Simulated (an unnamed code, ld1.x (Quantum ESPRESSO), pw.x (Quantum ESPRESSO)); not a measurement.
From atom to crystal: TM potential for Hf (Z = 72)

* Element: Hf
* Generator: ld1.x (Quantum ESPRESSO) 7.5
* Type: norm-conserving Troullier–Martins (Kleinman–Bylander form)
* Functional: PBE
* Relativity: scalar-relativistic
* Frozen core: [Xe] 4f14
* Valence charge: 4
* Reference configuration: 5d2 6s2 6p0
* Partial waves: 6s (bound): rc 3.10 bohr; 5d (bound): rc 1.90 bohr; 6p (bound, empty): rc 3.00 bohr
* Local potential: the p channel
* Core correction: a·sin(br)/r model core, default radius (core density twice the valence density)

Atomic tests: cutoffs needed: 21 Ry and 30 Ry (the cutoffs (Ry, on a coarse ladder) from which the occupation-weighted sum of valence levels, in a spherical-Bessel basis at the reference potential, stays within 10 and 1 mRy of its value at 400 Ry); ghost test: ghost state, extra bound levels that the all-electron valence spectrum of the same l lacks: s at -1.22 eV; a true bound ghost makes a file unfit for plane-wave use (spherical-Bessel basis up to 400 Ry, 20 bohr box); configuration tests: 1 of 7 tests not solved or not reliable.

Crystal test: fcc Hf in pw.x 7.5, no spin, 13³ k-points, Fermi–Dirac smearing 0.01 Ry, cutoffs 50/200 Ry. The reference is all-electron LAPW (unnamed code) with the same functional, mesh and smearing; V0 and B0 come from Birch–Murnaghan fits to the pressures at five volumes. Errors are pseudo minus all-electron; Δ is the rms difference of the E(V) curves that follow from these fits, minima aligned, over ±6 % about the mean V0. Mesh and smearing are coarse, so the numbers serve the comparison and aren't converged zero-temperature values; the lattice is a test structure that the element need not adopt.

All-electron: a0 = 4.490 Å (V0 = 22.63 Å³/atom), B0 = 101.6 GPa.

**Question.** How far does the potential miss the all-electron equation of state?

**Answer.** mean pressure error (GPa): +7.48. The pressure does not cross zero within the volumes sampled, so no fit is given. This is a poor potential for the solid. Note: ghost state, extra bound levels that the all-electron valence spectrum of the same l lacks: s at -1.22 eV. A true bound ghost makes a file unfit for plane-wave use. Atomic configuration tests: 1 of 7 tests not solved or not reliable. The logarithmic derivative shows an extra or strongly shifted pseudo pole above the reference energy (s near -0.10 Ry).

```
V (Å³/atom)  P all-electron (GPa)  P pseudo (GPa)
     21.547                  5.40           14.85
     22.114                  2.43           10.77
     22.681                 -0.23            7.14
     23.248                 -2.62            3.89
     23.815                 -4.76            0.99
```

**Question.** At the middle volume, how do free energy and pressure move when the wave cutoff is lowered (ecutrho kept at four times it)?

**Answer.**

```
cutoff (Ry)  shift of F (meV/atom)  shift of P (GPa)
         22                 +105.2             -3.52
         30                   +6.2             -0.25
         40                   +1.3             +0.02
```

The run at the middle volume (84 k-points, 7 iterations) took about 6.7 s on one core of a shared host (Neoverse-V2, 32 threads, 247 GiB, load 15).
